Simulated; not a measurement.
The structure comes from a relaxation in the same program, started in the rocksalt type, and has space group Fm-3m. Whether it is a known phase or the ground state wasn't checked.

An input for SbAs and the output that it gave: DFT, PBE, all-electron LAPW, scalar-relativistic.

```yaml
crystal:
  lattice:
    - [0.0, 2.9238116603, 2.9238116603]
    - [2.9238116603, 0.0, 2.9238116603]
    - [2.9238116603, 2.9238116603, 0.0]
  atoms:
    - { symbol: Sb, position: [0.0, 0.0, 0.0] }
    - { symbol: As, position: [0.5, 0.5, 0.5] }
kpoints:
  mp_grid: { grid: [11, 11, 11] }
  band_path:
    path:
      - [0.0, 0.0, 0.0]
      - [0.5, 0.0, 0.5]
      - [0.625, 0.25, 0.625]
      - [0.375, 0.375, 0.75]
      - [0.0, 0.0, 0.0]
      - [0.5, 0.5, 0.5]
      - [0.5, 0.25, 0.75]
      - [0.5, 0.0, 0.5]
    npoints: 8
scf:
  occupations: { method: fermi_dirac, width: 0.05 }
hamiltonian:
  xc: pbe
  pseudopotentials: { kind: all_electron, lapw: { basis_error: 0.001 } }
output:
  forces: true
  stress: true
  eigenvalues: true
  populations: true
  dos: { projected: true, de: 0.2, e_range: [-14, 8] }
```

The log:

```
Sb: projections on atomic orbitals take those of the free atom 1s2 2s2 2p6 3s2 3p6 3d10 4s2 4p6 4d10 5s2 5p3, of charge +0.00 (hamiltonian.pseudopotentials.projection_atoms)
As: projections on atomic orbitals take those of the free atom 1s2 2s2 2p6 3s2 3p6 3d10 4s2 4p3, of charge +0.00 (hamiltonian.pseudopotentials.projection_atoms)
LAPW: plane waves up to 7.396 Å⁻¹, error target 1.0e-3 eV per atom; small_component_spin mean_spin; As in spheres of 1.415 Å, 23 of its electrons in bands, Dirac shells []; Sb in spheres of 1.509 Å, 23 of its electrons in bands, Dirac shells []
Engine: dft
Pseudopotentials: kind: all_electron
Pseudopotential: Sb, LAPW, valence charge 23, Koelling and Harmon's equation, gaussian nucleus
Pseudopotential: As, LAPW, valence charge 23, Koelling and Harmon's equation, gaussian nucleus
Functional definition: PBE
  parameter kappa = 0.804
  parameter beta = 0.06672455060314922
  exchange = pbe_x(kappa = kappa, mu = beta*pi^2/3)
  correlation = pbe_c(beta = beta)
Crystal: 2 atoms, lattice volume = 49.989 Å³
Basis set: ecut = 208.43164080808526 eV, 331 PW (Γ), exchange–correlation at level 2
Bands: 28, of which v1, the nominal top of the filled ones, is band 23 counted from 1 (22 counted from 0)
Symmetry: 48 space group operations
Space group: Fm-3m (ITA 225), of the structure as read, at distance tolerance 3.7e-5 Å
k-points: 56 of 1331
Non-local potential: Sb, projectors of the file, none
Non-local potential: As, projectors of the file, none
Initial density: superposition of atomic densities (chi_scale 0.1, normalization cell, long waves kept (reshape's long-wave potential 0.00 eV rms))
Initial wavefunctions: plane waves of lowest kinetic energy (no species holds an atomic orbital)
Functional: x = pbe(κ = 0.804, μ = 0.2195149727645171), c = pbe(β = 0.06672455060314922)
iter 1 solved again at ethr=6.67e-4 eV; its pass at ethr=1.00e-1 eV (dr2=3.07e-1 eV) is discarded
SCF iter   1: F=—  HF=-237892.083106 eV  |F-HF|=—  |Δ(HF+E_count)|=         —  Δρ=1.81e-2  dr2=3.07e-1  ethr=6.67e-4  ⟨swp⟩=2.3  Hψ=9949  notcnv=0
preconditioner: auto → Kerker (q_TF=auto, 2.691 Å⁻¹)  [metal: Δε(μ)=0.068 eV  Ē_g=10.265 eV  σ=0.050 eV  W_gap=0.32  n_scr=14 (ndim 8)  ℏωp=16.6 eV  f_vac=0.011  D(μ)=0.54/eV (n_scr^D=0)]
SCF iter   2: F=—  HF=-237892.014916 eV  |F-HF|=—  |Δ(HF+E_count)|=   6.82e-2  Δρ=9.89e-3  dr2=8.30e-2  ethr=6.67e-4  ⟨swp⟩=2.0  Hψ=4928  notcnv=0
SCF iter   3: F=—  HF=-237892.010504 eV  |F-HF|=—  |Δ(HF+E_count)|=   4.41e-3  Δρ=5.44e-3  dr2=2.66e-2  ethr=1.80e-4  ⟨swp⟩=2.0  Hψ=4661  notcnv=0
iter 4 solved again at ethr=2.12e-6 eV; its pass at ethr=5.79e-5 eV (dr2=9.76e-4 eV) is discarded
SCF iter   4: F=—  HF=-237892.013124 eV  |F-HF|=—  |Δ(HF+E_count)|=   2.62e-3  Δρ=1.24e-3  dr2=9.78e-4  ethr=2.12e-6  ⟨swp⟩=2.0  Hψ=7872  notcnv=0
SCF iter   5: F=—  HF=-237892.012110 eV  |F-HF|=—  |Δ(HF+E_count)|=   1.01e-3  Δρ=6.37e-4  dr2=2.99e-4  ethr=2.12e-6  ⟨swp⟩=2.0  Hψ=4664  notcnv=0
SCF iter   6: F=—  HF=-237892.012079 eV  |F-HF|=—  |Δ(HF+E_count)|=   3.08e-5  Δρ=3.86e-4  dr2=9.33e-5  ethr=6.50e-7  ⟨swp⟩=2.0  Hψ=4662  notcnv=0
SCF iter   7: F=—  HF=-237892.012152 eV  |F-HF|=—  |Δ(HF+E_count)|=   7.26e-5  Δρ=1.42e-4  dr2=1.55e-5  ethr=2.03e-7  ⟨swp⟩=3.0  Hψ=4821  notcnv=0
SCF iter   8: F=—  HF=-237892.012166 eV  |F-HF|=—  |Δ(HF+E_count)|=   1.43e-5  Δρ=4.72e-5  dr2=2.18e-6  ethr=3.36e-8  ⟨swp⟩=3.0  Hψ=4928  notcnv=0
SCF iter   9: F=—  HF=-237892.012166 eV  |F-HF|=—  |Δ(HF+E_count)|=   1.97e-7  Δρ=1.74e-5  dr2=2.26e-7  ethr=4.74e-9  ⟨swp⟩=3.0  Hψ=4761  notcnv=0
SCF iter  10: F=-237892.012166 eV  HF=-237892.012166 eV  |F-HF|=3.35e-9  |Δ(HF+E_count)|=  1.16e-10  Δρ=3.06e-6  dr2=3.05e-9  ethr=4.92e-10  ⟨swp⟩=2.0  Hψ=4661  notcnv=0
SCF 1 converged in 10 iterations: F = -237892.012166 eV  dr2 = 3.05e-9
NSCF: frozen V_eff on 57 k-points
SCF converged after 10 iterations
Free energy (F): -237892.012166 eV
Harris-Foulkes:  -237892.012166 eV  (|F-HF|=3.35e-9)
Internal energy: -237892.007141 eV  (E = F + TS)
E sigma→0 (E₀):  -237892.009654 eV
Entropy (-TS):   -0.005026 eV (-2.513 meV/atom)
Fermi energy:    12.435435 eV
--- Per-component energies (eV) ---
  E_band       = -2150.942061
  E_kinetic    = 248767.506531
  E_xc         = -6925.361296
  E_electrostatic = -479734.152376  (all electrons and nuclei)
  E_smearing   = -0.005026  (= −TS)
  E_closure    = 0.000000  (closes the sum)
  E_atoms      = -237883.323395  (free atoms, spherical and without spin; not in F)
  Σ components = -237892.012166   (vs F -237892.012166, Δ=0.00e0)
  Basis errors (estimates in eV, not in F): energy 3.6e-4 per atom: plane waves 3.2e-4 (1.8e-4 summed), levels above the bands 5.1e-50, relativity 2.1e-8, radial functions 3.8e-5, core shells 1.1e-9; eigenvalues (radial functions only) 3.6e-6; not estimated: angular momenta, meshes, grids; target (lapw.basis_error) 1.0e-3; muffin-tin radii As 1.415 Å, Sb 1.509 Å
--- Forces (eV/Å), atoms counted from 1 ---
  atom   1  Sb    -0.00000000    -0.00000000     0.00000000
  atom   2  As     0.00000000    -0.00000000    -0.00000000
  max |Σ_I F_I| component: 7.89e-31 eV/Å
--- Stress (GPa, compression-positive) ---
        0.023141       0.000000      -0.000000
        0.000000       0.023141       0.000000
       -0.000000       0.000000       0.023141
  P = ⅓ Tr σ = 0.0231 GPa (0.231 kbar)
--- Band table (eV; the first three rows and the last of 56) ---
  k-point 0: bands = ["-172.8604", "-132.0962", "-116.2324", "-116.2324", "-116.2324", "-85.0656", "-85.0656", "-85.0656", "-23.2661", "-23.2661", "-23.2621", "-23.2621", "-23.2621", "-16.8681", "-16.8681", "-16.8681", "-16.8664", "-16.8664", "-1.0764", "7.4388", "10.6838", "10.6838", "10.6838", "16.1046", "16.1046", "16.1046", "17.8425", "17.8425"]
  k-point 1: bands = ["-172.8604", "-132.0962", "-116.2324", "-116.2324", "-116.2324", "-85.0656", "-85.0656", "-85.0656", "-23.2660", "-23.2660", "-23.2621", "-23.2621", "-23.2621", "-16.8680", "-16.8678", "-16.8678", "-16.8665", "-16.8665", "-0.9796", "6.9874", "10.6999", "10.6999", "10.9482", "15.6412", "15.6412", "15.7418", "17.7652", "18.0443"]
  k-point 2: bands = ["-172.8604", "-132.0962", "-116.2324", "-116.2324", "-116.2324", "-85.0656", "-85.0656", "-85.0656", "-23.2659", "-23.2659", "-23.2620", "-23.2619", "-23.2619", "-16.8682", "-16.8682", "-16.8676", "-16.8658", "-16.8658", "-0.6910", "5.9754", "10.7604", "10.7604", "11.4135", "14.7138", "14.7138", "14.9896", "17.8877", "18.6212"]
  k-point 55: bands = ["-172.8604", "-132.0962", "-116.2324", "-116.2324", "-116.2324", "-85.0656", "-85.0656", "-85.0656", "-23.2660", "-23.2653", "-23.2618", "-23.2616", "-23.2609", "-16.8724", "-16.8664", "-16.8657", "-16.8643", "-16.8593", "1.8897", "3.2782", "7.1391", "7.5949", "11.9896", "13.2890", "17.5999", "18.3125", "18.6802", "19.4690"]
--- Löwdin populations: 2 sites ---
  site symbol       q [e]
     0     Sb     50.6729
     1     As     33.2565
  spilling = 0.000840 (of n_electrons = 84.000000)
```

Timing: the run behind this (2 atoms in its input) took 19 s of wall time on one thread (processor not recorded). The program was a development build.
